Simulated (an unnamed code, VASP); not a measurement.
RbCl in VASP and in the unnamed code

File INCAR:

```
SYSTEM = RbCl
  ALGO = Normal
  EDIFF = 1E-6
  EDIFFG = -0.01
  ENCUT = 600
  GGA = PE
  IBRION = 2
  ISIF = 3
  ISMEAR = 0
  LASPH = .TRUE.
  LCHARG = .FALSE.
  LREAL = .FALSE.
  LWAVE = .FALSE.
  NELM = 60
  NSW = 100
  PREC = Accurate
  SIGMA = 0.02
```

File KPOINTS:

```
k-points
0
G
  6 6 6
  0 0 0
```

File POSCAR:

```
RbCl
1.0
    4.0029260536      0.0000000000      0.0000000000
    0.0000000000      4.0029260536      0.0000000000
    0.0000000000      0.0000000000      4.0029260536
Rb Cl
1 1
Direct
    0.5000000000      0.5000000000      0.5000000000
    0.0000000000      0.0000000000      0.0000000000
```

Input for the unnamed code:

```yaml
crystal:
  lattice:
    - [4.0029260536, 0.0, 0.0]
    - [0.0, 4.0029260536, 0.0]
    - [0.0, 0.0, 4.0029260536]
  atoms:
    - { symbol: Rb, position: [0.5, 0.5, 0.5] }
    - { symbol: Cl, position: [0.0, 0.0, 0.0] }
basis:
  ecutwfc: 420
kpoints:
  mp_grid: { grid: [6, 6, 6] }
hamiltonian:
  xc: pbe
scf:
  occupations: { method: gaussian, width: 0.02 }
output:
  forces: true
  stress: true
  eigenvalues: true
relax:
  adjacent_minimum: "off"
  f_tol: 0.01
  max_steps: 80
  cell: { stress_tol: 0.05 }
```

Alike in both runs: task relaxation of cell and atoms; functional PBE; k mesh 6 × 6 × 6; occupations gaussian, width 0.02 eV; no spin polarisation.

|  | VASP | unnamed code |
| --- | --- | --- |
| version | VASP 6.6.1 | unnamed code |
| potentials or method | VASP PAW PBE potentials, release 64 (Rb_sv, Cl) | scalar-relativistic, plane waves, PAW |
| plane-wave cutoff (eV) | 600 | 420 |
| valence electrons in the cell | 16 | 16 |

```tsv
	VASP	unnamed code	unnamed code less VASP
gap on the k mesh at the Fermi level, each at its own relaxed structure (eV)	4.75	4.75	+0.001
relaxed volume (Å³/atom)	32.07	32.07	0.000
relaxed cell length with the largest relative difference (Å)	4.003	4.003	0.0000
```

Caveats: the relaxation stopped at its first step, so nothing moved. A k mesh can miss the band edges. A hybrid or GW would open this gap; PBE tends to underestimate it.

How long it took:

- unnamed code: 4 s of wall time on 1 thread of an Arm Neoverse V2, started by `dft run input.yaml --threads 1 --pin off --max-ram 2048MiB --backend cpu --events-out ev --progress --plain --runs-dir out`.

Each time is that of a single run on a host shared with other jobs, which can slow it. The unnamed code's time covers its whole relaxation, of 2 steps. The unnamed code was a development build. These times show the scale of the cost.
